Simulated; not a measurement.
Level of theory: DFT PBE, scalar-relativistic, plane waves, PAW. All cells share a 420 eV cutoff and Γ-centred k meshes spaced about 0.3 Å⁻¹ or finer (0.25 for metals, 2π included). No spin polarisation.

These are static total energies at zero pressure.

Two forms of B5Ru3 were relaxed alike.

1.

Space group P-6m2 (No. 187). a = 2.918 Å, b = 2.918 Å, c = 10.108 Å, α = 90.00°, β = 90.00°, γ = 120.00°
```
atom  site  symmetry       x       y       z
   B    2g       3m. 0.0000  0.0000  0.6423
   B    2h       3m. 0.3333  0.6667  0.7164
   B    1e      -6m2  0.6667  0.3333  0.0000
  Ru    2g       3m. 0.0000  0.0000  0.8586
  Ru    1d      -6m2  0.3333  0.6667  0.5000
```

2.

Space group R3m:H (No. 160). a = 2.908 Å, b = 2.908 Å, c = 30.461 Å, α = 90.00°, β = 90.00°, γ = 120.00°
```json
{"atom": "B", "site": "3a", "symmetry": "3m", "x": "0.3333", "y": "0.6667", "z": "0.2387"}
{"atom": "B", "site": "3a", "symmetry": "3m", "x": "0.6667", "y": "0.3333", "z": "0.2153"}
{"atom": "B", "site": "3a", "symmetry": "3m", "x": "0.3333", "y": "0.6667", "z": "0.0016"}
{"atom": "B", "site": "3a", "symmetry": "3m", "x": "0.0000", "y": "0.0000", "z": "0.1176"}
{"atom": "B", "site": "3a", "symmetry": "3m", "x": "0.3333", "y": "0.6667", "z": "0.0940"}
{"atom": "Ru", "site": "3a", "symmetry": "3m", "x": "0.0000", "y": "0.0000", "z": "0.0466"}
{"atom": "Ru", "site": "3a", "symmetry": "3m", "x": "0.6667", "y": "0.3333", "z": "0.2862"}
{"atom": "Ru", "site": "3a", "symmetry": "3m", "x": "0.3333", "y": "0.6667", "z": "0.1666"}
```

Problem. Which would you expect to be lower, and how large is the difference?

Solution. They are level within the accuracy (2 meV/atom apart, with cell 2 the lower in these runs). Cell 1 has space group P-6m2 (No. 187), 9.3 Å³/atom and no gap on its mesh; cell 2 has space group R3m (No. 160), 9.3 Å³/atom and no gap. Cell 1 and cell 2 both hold B–B nets. In cell 1, around B on a site of symmetry 3m lie 3 B at 1.84 Å and 4 Ru at 2.19–2.21 Å; B on a second site of symmetry 3m has 3 B at 1.84 Å and 4 Ru at 2.19–2.21 Å; Ru on a site of symmetry 3m is surrounded by 7 B at 2.19–2.21 Å; 2 more sites not described. In cell 2, B on its first site is surrounded by 3 B at 1.82 Å and 4 Ru at 2.20–2.22 Å; B on its second site has 3 B at 1.82 Å and 4 Ru at 2.16–2.24 Å; Ru on its first site has 7 B at 2.16–2.21 Å; 5 more sites not described. Both come from trial cells of a structure search, whose lowest cell (P-6m2, 9.3 Å³/atom) lies 55 meV/atom below the lower of the two.

For metals, differences of a few meV/atom aren't resolved. Trial moments fell under 0.15 μB along the way in P-6m2 and R3m; another start might hold them. With atoms moved at random, cell 1 came back. Cell 2 had no clear such test and can be a saddle point. Some structure types and database cells were kept out of the candidates from the start, so a known form may be missing.

Wall times with 8 atoms in the input, where recorded: PBE single point (2 runs), 17 to 40 s each; PBE cell relaxation (3 runs), 91 s to 5.4 min each. They ran on one thread of Arm Neoverse V2. Launch command: `dft run input.yaml --threads 1 --pin off --max-ram 2560MiB --backend cpu --events-out ev --progress --plain --runs-dir out`. The times give a sense of scale, and aren't a controlled comparison. The hosts were shared, so the times are rough. The program was a development build.
